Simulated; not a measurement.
# ThSb (rocksalt): other levels of theory at one geometry

One table from this session's results is given with a row withheld; the runs are named, their logs left out.

Method: DFT at several levels, plane waves, PAW.

## The structure to begin with

Symmetry: Fm-3m, No. 225, cubic system. The conventional cell has a = 6.370 Å, b = 6.370 Å, c = 6.370 Å, α = 90.00°, β = 90.00°, γ = 90.00°. Th (site symmetry m-3m) has 6 Sb at 3.18 Å as nearest neighbours. Around Sb (site symmetry m-3m) lie 6 Th at 3.18 Å.

Structure file:

```cif
data_structure
_symmetry_space_group_name_H-M 'Fm-3m'
_symmetry_Int_Tables_number 225
_cell_length_a 6.3695
_cell_length_b 6.3695
_cell_length_c 6.3695
_cell_angle_alpha 90.000
_cell_angle_beta 90.000
_cell_angle_gamma 90.000
_cell_volume 258.42
loop_
_atom_site_label
_atom_site_type_symbol
_atom_site_symmetry_multiplicity
_atom_site_Wyckoff_symbol
_atom_site_fract_x
_atom_site_fract_y
_atom_site_fract_z
_atom_site_occupancy
Th1 Th 4 b 0.50000 0.00000 0.00000 1
Sb1 Sb 4 a 0.00000 0.00000 0.00000 1
```

An earlier run at PBE left this cell at 32.302 Å³/atom and 0.00 GPa (10×10×10 mesh), metallic.

Levels to run: PBE+SOC; r²SCAN; PBEsol; LDA; HSE06. Hardware: 2 threads of an Arm CPU, shared host.

Set-up of the first run:

input.yaml reads:

```yaml
crystal:
  lattice:
    - [0.0, 3.1847555433, 3.1847555433]
    - [3.1847555433, 0.0, 3.1847555433]
    - [3.1847555433, 3.1847555433, 0.0]
  atoms:
    - { symbol: Th, position: [0.5, 0.5, 0.5] }
    - { symbol: Sb, position: [0.0, 0.0, 0.0] }
basis:
  ecutwfc: 420
  ecutrho_ratio: 4
kpoints:
  mp_grid: { grid: [10, 10, 10] }
hamiltonian:
  xc: pbe
scf:
  occupations: { method: gaussian, width: 0.05 }
output:
  forces: true
  stress: true
  eigenvalues: true
  populations: true
  hubbard: { sites: [{ species: Th, l: f }] }
  dos: { projected: true, de: 0.02 }
magnetization:
  noncollinear: true
  spin_orbit: true
```

Among the steps run: PBE+SOC; r²SCAN; PBEsol; LDA; HSE06.

One table of the session follows, with a row left open; its other results are not shown here.

| level | pressure (GPa) |
| --- | --- |
| PBE | 0.0 |
| LDA | ? |
| PBEsol | -2.9 |
| PBE+SOC | -0.1 |
| r²SCAN | 0.2 |
| HSE06 | -1.2 |

**Question.** Estimate the row for LDA.

**Answer.** pressure (GPa): -4.3. In the column «pressure (GPa)» it is the lowest.

The pressure runs from -4.3 GPa (LDA) to 0.2 GPa (r²SCAN); a negative pressure means that level wants a smaller cell, a positive one a larger cell. Total energies of different levels have different zeros and can't be compared.

To keep in mind: Warnings in the runs' records: stress scf threshold loose, filled band counts differ across k points, stress exchange threshold loose.

Wall times with 2 atoms in the input: PBEsol single point, 2.1 s; LDA single point, 2.1 s; r2SCAN single point, 5.1 s; PBE single point, 10 s; PBE single point with spin-orbit coupling, 13 s; HSE06 single point, 40 s. They ran on 2 threads (processor not recorded). This isn't a like-for-like benchmark. The program was a development build.
